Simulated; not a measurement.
Method: r²SCAN, scalar-relativistic; no spin polarisation; PAW, 500 eV, Γ-centred 10×10×8 mesh, 0.05 eV Gaussian smearing; PAW files: the program's generated set soft_2.

A crystal of composition XSb, relaxed at this level of theory, gives this pattern between 10° and 80°.

Cu Kα1 powder pattern (kinematic, no thermal factors).
| 2θ (°) | relative intensity |
| --- | --- |
| 22.87 | 38 |
| 31.60 | 100 |
| 40.16 | 35 |
| 43.85 | 9 |
| 46.72 | 6 |
| 50.02 | 9 |
| 51.98 | 24 |
| 60.97 | 20 |
| 63.27 | 4 |
| 66.00 | 4 |
| 67.66 | 22 |
| 72.91 | 9 |
| 72.98 | 6 |

Question: Which lattice and cell does the pattern come from?

Answer: Hexagonal, space group P-6m2 (No. 187), a = 4.487 Å, b = 4.487 Å, c = 4.126 Å, α = 90.00°, β = 90.00°, γ = 120.00°. The line positions fix the lattice at most, not the space group, and lines under 1 % of the strongest aren't listed; this is the group of the computed cell.

A compound XSb has these computed properties.

| Item | Value |
| --- | --- |
| Band gap | zero (semimetal) |
| Density of states at the Fermi level | about 0.0002 states/(eV·atom) (so small a value isn't resolved on this mesh) |
| Bader charges | X 1.56; Sb -1.56 e |
| f electrons (orthogonalised atomic orbitals) | X 0.18 |
| Formation energy from the elements (0 K, uncorrected) | -1.29 eV/atom |
| Bulk modulus (Birch–Murnaghan) | 51 GPa |
| Pressure derivative B0′ | 4.0 |

Sites: X on 1a, Sb on 1f.

Question: Which element is X?
A. Pr
B. La
C. Ba
D. Cs

Answer: B. X is La, so the compound is LaSb.

This is a trial structure; measured cells of the compound in the Crystallography Open Database are in space group Fm-3m (rock salt).

Scalar-relativistic only: spin–orbit splittings of the heavy atoms' levels are missing.

Wall times with 2 atoms in the input, where recorded: r2SCAN fixed-volume relaxation (5 runs), 30 to 37 s each; r2SCAN single point, 39 s. They ran on 2 threads of Arm Neoverse V2. Launch command: `dft run input.yaml --threads 2 --pin off --max-ram 2662MiB --backend cpu --events-out ev --progress --plain --runs-dir out`. Each time covers all that its run computed. The hosts were shared with other jobs. The program was a development build.
